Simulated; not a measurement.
# S started in the widest void in rocksalt PbS, 65 atoms, charge −1

All numbers come from an electronic-structure code (PAW, plane waves, no spin–orbit coupling) at the single k point (¼, ¼, ¼) without its symmetry partners. The atoms were relaxed with PBEsol in a fixed cell; other functionals are single points on those atoms unless said otherwise. The valence top and gap of the host come from its small cell on a dense mesh, with the band extrema sought between the mesh points, lined up by the mean potential, PBEsol gap 0.19 eV, r²SCAN gap 0.55 eV. The charge correction uses an assumed dielectric constant of 170.

Cell: a = 11.800 Å, b = 11.800 Å, c = 11.800 Å, α = 90.00°, β = 90.00°, γ = 90.00°.

Nearest atoms after relaxation, from the placed atom (for vacancies from the middle of the vacant sites): S at 2.38 Å, Pb at 2.68 Å, Pb at 2.68 Å, Pb at 2.68 Å, Pb at 2.90 Å, S at 3.08 Å, S at 3.08 Å, S at 3.10 Å.

Chemical potentials μ are those of reference phases of the elements at zero temperature by the same functional (the usual solids, diamond for C, grey Sn, and the molecules H2, N2, O2, F2, Cl2, Br2 and S8).

| functional | E(defect) − E(host) − Σ nμ + q·E_VBM (eV) | monopole (eV) | alignment (eV) | formation energy at E_F = VBM (eV) | moment (μB) | wall time, shared host |
| --- | --- | --- | --- | --- | --- | --- |
| PBEsol | 2.95 | 0.01 | -0.08 | 2.88 | 1.0 | 16 s on NVIDIA H100 (relaxation) |

(1) Estimate the formation energy and moment that r²SCAN gives on these atoms.

(2) How does the monopole term follow by hand for this cubic cell?

r²SCAN one-electron levels near the gap (the ten most localised at most), from the host's valence top, not corrected for the charge's images:

| level (eV) | spin | filling | atoms sharing it | element of the atom with most weight |
| --- | --- | --- | --- | --- |
| -0.30 | up | 1.00 | 15.4 | S |
| -0.29 | up | 1.00 | 15.4 | S |
| -0.23 | down | 1.00 | 13.8 | S |
| -0.23 | down | 1.00 | 13.8 | S |
| 0.31 | up | 1.00 | 7.3 | S |

The charge may sit partly in a band of the host, at the cell's one k point and not at the band edge; then the formation energy is too high and the charge correction doesn't apply as it stands.

All elements are taken at their own reference at once; growth conditions shift these energies, within the limits that competing phases set.

One k point and a cell of this size can leave errors of several tenths of an eV in such numbers.

Results:

(1) 3.49 eV at E_F = VBM (3.55 eV before the monopole term 0.01 eV and the alignment -0.07 eV), moment 1.0 μB.

(2) q²·α·e²/(4πε₀)/(2εL) with the Madelung constant α = 2.837 and e²/4πε₀ = 14.40 eV·Å: 1 × 2.837 × 14.40 / (2 × 170 × 11.800) = 0.01 eV.
